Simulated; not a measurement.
A crystal relaxed with r2SCAN has space group Cm (No. 8) and a = 13.245 Å, b = 3.997 Å, c = 7.044 Å, β = 99.5°.

```json
{"atom": "B", "site": "2a", "x": "0.0032", "y": "0.0000", "z": "0.0172"}
{"atom": "Ga", "site": "2a", "x": "0.4967", "y": "0.0000", "z": "0.4958"}
{"atom": "B", "site": "2a", "x": "0.2455", "y": "0.5000", "z": "0.2359"}
{"atom": "Ga", "site": "2a", "x": "0.2537", "y": "0.0000", "z": "0.7563"}
{"atom": "Xx", "site": "2a", "x": "0.4534", "y": "0.0000", "z": "0.8476"}
{"atom": "Xx", "site": "2a", "x": "0.4222", "y": "0.5000", "z": "0.2836"}
{"atom": "Xx", "site": "2a", "x": "0.1795", "y": "0.0000", "z": "0.0817"}
{"atom": "Xx", "site": "2a", "x": "0.1959", "y": "0.5000", "z": "0.5318"}
```

The r2SCAN gap is indirect, 0.31 eV (Γ to Y₂), below the direct gap of 0.33 eV at Γ. Least and direct gap differ so little that the kind isn't settled. A second conduction valley, at L₂, lies only 10 meV higher, so their order isn't settled. The HSE06 gap is indirect, 0.67 eV (Γ to L₂), below the direct gap of 0.76 eV at Γ. With PBE the gap is 0.14 eV and direct, at Γ. A second conduction valley, at L₂, lies only 10 meV higher, so their order isn't settled. Meshes: r2SCAN 6×6×4, HSE06 4×4×2, PBE 6×6×4.

**Question.** Which element is Xx?
A. As
B. Sb
C. P
D. N

**Answer.** B. Xx is Sb: GaBSb₂, ordered on the zincblende lattice (Cm) with 8 atoms a cell. B has 4 Sb at 2.30–2.37 Å; Ga has 4 Sb at 2.59–2.63 Å; B has 4 Sb at 2.29–2.37 Å; Ga has 4 Sb at 2.58–2.64 Å; Sb has 2 B at 2.37 Å and 2 Ga at 2.62–2.63 Å; Sb has 2 B at 2.31 Å and 2 Ga at 2.59 Å; Sb has 3 B at 2.30–2.37 Å and 1 Ga at 2.64 Å; Sb has 1 B at 2.29 Å and 3 Ga at 2.58–2.61 Å.

Values at 0 K without nuclear motion; spin polarisation is off, and the phase may be a hypothetical one.

Spin-orbit coupling is left out, which matters wherever the heavy atoms make up the band edges.

The meshes of the hybrids are coarse, so their gaps aren't converged to the digits shown.

Wall times with 8 atoms in the input: PBE band structure, 48 s; r2SCAN single point, 55 s; PBE relaxation, 2.6 min; r2SCAN relaxation, 4.2 min; HSE06 single point, 9.1 min. They ran on 4 threads of Intel Xeon at 2.5 GHz (Skylake/Cascade Lake). Launch command: `dft run input.yaml --threads 4 --pin off --max-ram 6451MiB --backend cpu --events-out ev --progress --plain --runs-dir out`. The times give a sense of scale, and aren't a controlled comparison. The hosts were shared, and the program was a development build.
